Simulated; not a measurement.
2 distorted cells of F, built from the fluorite structure. Theory: DFT, PBE, all-electron full-potential LAPW, scalar-relativistic, point nucleus in a development build. Sampling: 3×3×3 Γ-centred mesh with 0.15 eV Fermi–Dirac smearing (a coarse mesh, not converged over the zone). For a metal, stress, forces and moments on so few k-points can be far from the converged ones. Spin-restricted. The cell's electron count is odd, so a run with spin could end lower.

(1) Order these from lowest to highest E − TS per atom, as computed on this mesh.
A.
13.55 Å³ an atom
```yaml
crystal:
  lattice:
    - [-2.89586, -0.03739, 2.88908]
    - [-0.11133, 2.56493, 2.74037]
    - [-2.80499, 2.62277, 0.05349]
  atoms:
    - { symbol: F, position: [0.83796, 0.24083, 0.22186] }
    - { symbol: F, position: [0.09149, 0.49412, 0.47755] }
    - { symbol: F, position: [0.58298, 0.00335, 0.97509] }
```
B.
12.35 Å³ an atom
```yaml
crystal:
  lattice:
    - [-2.71464, 0.04748, 2.63790]
    - [-0.05167, 2.70393, 2.63371]
    - [-2.68617, 2.67965, 0.07595]
  atoms:
    - { symbol: F, position: [0.44619, 0.72653, 0.41178] }
    - { symbol: F, position: [0.81997, 0.56262, 0.80885] }
    - { symbol: F, position: [0.33409, 0.07802, 0.28247] }
```

Results:

(1) A (lowest), B (+0.75 eV an atom).
